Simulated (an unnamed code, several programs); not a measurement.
Ga2BiSb, ordered on the zincblende lattice (R3m) with 8 atoms a cell, relaxed with PBE in the unnamed code (plane waves, PAW): the symmetry is R3m (No. 160, trigonal); conventional cell a = 4.488 Å, c = 43.732 Å, 31.79 Å³ an atom. Around Sb lie 4 Ga at 2.69–2.73 Å; around Sb lie 4 Ga at 2.70–2.72 Å; around Bi lie 4 Ga at 2.76–2.79 Å; around Bi lie 4 Ga at 2.77–2.78 Å; around Ga lie 4 Sb at 2.70–2.73 Å; around Ga lie 3 Sb at 2.72 Å and 1 Bi at 2.79 Å; around Ga lie 4 Bi at 2.76–2.78 Å; around Ga lie 1 Sb at 2.69 Å and 3 Bi at 2.77 Å. The cell was then scaled with its shape and fractional coordinates held, which makes it stiffer than a relaxed compression. Values at 0 K without nuclear motion; spin polarisation is off, and the phase may be a hypothetical one.

```csv
V (Å³/atom),E (meV/atom)
29.880,15.79
31.788,0.00
32.741,3.36
33.695,12.68
```

(1) Pass a cubic E = c₀ + c₁u + c₂u² + c₃u³, with u = V − 32.026 Å³, through these points.

(2) Where is the minimum, and what bulk modulus follows?

(3) Predict the energy and the pressure at the withheld volume, 30.834 Å³.

Results:

(1) c₀ = 0.22, c₁ = +1.824, c₂ = 3.753, c₃ = -0.2230 (meV and Å³).

(2) dE/du = 0 at u = -0.238, so V₀ = 31.79 Å³. B = V₀ d²E/dV² = 31.79 × (2c₂ + 6c₃u) = 31.79 × 7.824 = 249 meV/Å³, and 1 meV/Å³ is 0.16022 GPa: 40 GPa. A third-order Birch-Murnaghan fit to all five points gives 31.78 Å³ and 39 GPa.

(3) With u = -1.192: E ≈ 3.76 meV and P = −dE/dV ≈ +1.29 GPa. The run gives 3.71 meV and, from its stress, +1.29 GPa.

Time and hardware: 5 of the runs behind this (PBE single point; inputs of 8 atoms) took 18 to 22 s of wall time each (median 20 s), on 2 threads of Arm Neoverse V2. Launch command: `dft run input.yaml --threads 2 --pin off --max-ram 3686MiB --backend cpu --events-out ev --progress --plain --runs-dir out`. The hosts were shared, and the unnamed code was a development build.
